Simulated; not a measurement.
The calculation used DFT PBE, scalar-relativistic, plane waves, PAW. Cutoff 420 eV, Γ-centred meshes of about 0.25 Å⁻¹ or finer for metals and 0.3 Å⁻¹ for insulators (2π included), Gaussian smearing. No spin polarisation.

Relaxed structures of Si₂BiTe₅, with energies over the first row. Coordination counts Te atoms around Bi and Si (those within 1.25 times the shortest such distance or 1.15 times the sum of covalent radii; a plus sign parts nearer from farther groups).

```tsv
#	form	sites	V (Å³/atom)	coordination	ΔE (meV/atom)
1	P-3m1	Si 2d; Bi 1a; Te 1b, 2d, 2d	30.4	Si 6, Bi 6	0
2	I4/m	Si 4d; Bi 2b; Te 8h, 2a	34.1	Si 4, Bi 6	76
3	P4mm	Si 1a, 1a; Bi 1b; Te 2c, 2c, 1a	29.4	Si 5, Bi 4+8	161
```

A further structure, relaxed alike:

Space group P3m1 (No. 156). a = 3.998 Å, b = 3.998 Å, c = 17.200 Å, α = 90.00°, β = 90.00°, γ = 120.00°
| atom | site | symmetry | x | y | z |
| --- | --- | --- | --- | --- | --- |
| Si | 1a | 3m. | 0.0000 | 0.0000 | 0.7154 |
| Si | 1b | 3m. | 0.3333 | 0.6667 | 0.0965 |
| Bi | 1a | 3m. | 0.0000 | 0.0000 | 0.3363 |
| Te | 1c | 3m. | 0.6667 | 0.3333 | 0.6237 |
| Te | 1b | 3m. | 0.3333 | 0.6667 | 0.8053 |
| Te | 1a | 3m. | 0.0000 | 0.0000 | 0.0103 |
| Te | 1c | 3m. | 0.6667 | 0.3333 | 0.1959 |
| Te | 1b | 3m. | 0.3333 | 0.6667 | 0.4496 |

Q: Where does it fall in the ranking, and at what energy?

A: It is the lowest, 18 meV/atom below row 1, with space group P3m1 (No. 156) and 29.8 Å³/atom. Counting Te atoms around Bi and Si, this cell has Si 6, Bi 3+3 and row 1 has Si 6, Bi 6. Around Si on its first site lie 6 Te at 2.78–2.80 Å; Si on its second site has 6 Te at 2.74–2.87 Å; Bi has 3 Te at 3.02 Å and 3 Te at 3.34 Å; Te on its first site has 3 Si at 2.80 Å; 4 more sites not described.

For metals, differences of a few meV/atom aren't resolved. No dispersion correction is applied, so the spacing and binding between layers, chains or molecules are poorly described (P3m1, P-3m1), and this can change margins and order among such cells. These runs have no spin–orbit coupling, which can matter for Bi and Te. In P3m1, P-3m1, I4/m, P4mm an odd number of electrons in the primitive cell allows no gap without spin; a larger cell or a magnetic state could open one. With atoms moved at random, the further cell came back. Row 1, row 2 and row 3 had no clear such test and can be saddle points. Some types were kept out of the candidates beforehand, so the set may lack a known form.

Wall time of the runs, where recorded: PBE cell relaxation (4 runs, 8 atoms), 4.6 to 10 min each on one thread; PBE phonon run, 26 min on 3 threads. They ran on Intel Xeon at 2.5 GHz (Skylake/Cascade Lake). Launch command of the longest: `dft run input.yaml --threads 3 --pin off --max-ram 7680MiB --backend cpu --events-out ev --progress --plain --runs-dir out`. Each time covers all that its run computed. The hosts were shared with other jobs. The program was a development build.
